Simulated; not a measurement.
Energy, volume and coordination in KAl3Pb2

Level of theory: DFT PBE, scalar-relativistic, plane waves, PAW. All cells share a 420 eV cutoff and Γ-centred k meshes spaced about 0.3 Å⁻¹ or finer (0.25 for metals, 2π included). No spin polarisation.

These are static total energies at zero pressure. Rows are sorted by volume; energies count from the lowest form computed. Coordination counts all near atoms (those within 1.25 times the shortest distance at each site; a plus sign parts nearer from farther groups; a slash parts the counts of unlike sites). The table shows 5 of 6 forms computed.

| row | form | source | atoms | coordination | V (Å³/atom) | gap on mesh (eV) | ΔE (meV/atom) |
| --- | --- | --- | --- | --- | --- | --- | --- |
| 1 | P6/mmm | invented | 6 | K 6+12, Al 8, Pb 6+6 | 27.6 | 0 | 123 |
| 2 | Cm | invented | 6 | K 15, Al 5/4+2/6, Pb 4+4/11 | 27.6 | 0 | ? |
| 3 | P2/m | invented | 6 | K 14+2, Al 6/4+4, Pb 5 | 28.7 | 0 | 39 |
| 4 | P-3m1 | invented | 6 | K 6+8, Al 10/6+6, Pb 4+3 | 29.1 | 0 | 0 |
| 5 | R-3m | invented | 6 | K 8, Al 10/6+6, Pb 4+3 | 30.1 | 0 | 6 |

The cell of row 2:

```
CELL_PARAMETERS angstrom
5.70940 -2.37258 0.00000
5.70940 2.37258 0.00000
-5.55646 0.00000 6.11078
ATOMIC_POSITIONS crystal
K 0.09079 0.09079 0.66568
Al 0.77006 0.77006 0.10070
Al 0.92899 0.92899 0.95851
Al 0.25547 0.25547 0.26280
Pb 0.53288 0.53288 0.26706
Pb 0.42182 0.42182 0.74524
```

Q: Estimate the missing energy, and say where the row ranks.

A: 79 meV/atom, which puts it above row 3 and below row 1. Counting all near atoms, row 2 has K 15, Al 5/4+2/6, Pb 4+4/11 and the lowest form (row 4) has K 6+8, Al 10/6+6, Pb 4+3.

An observed structure of this formula, if there is one, may be missing.

Spin–orbit coupling, which can matter for Pb, is left out. Cells relaxed within their symmetry can be saddle points. Some candidate types were left out of the draw beforehand, so a known form may be missing.

Run times: 12 of the runs behind this (PBE cell relaxation; inputs of 6 atoms) needed 20 s to 9.5 min of wall time each (median 52 s), on one thread of Arm Neoverse V1. Launch command: `dft run input.yaml --threads 1 --pin off --max-ram 2560MiB --backend cpu --events-out ev --progress --plain --runs-dir out`. The hosts were shared with other jobs. The program was a development build.
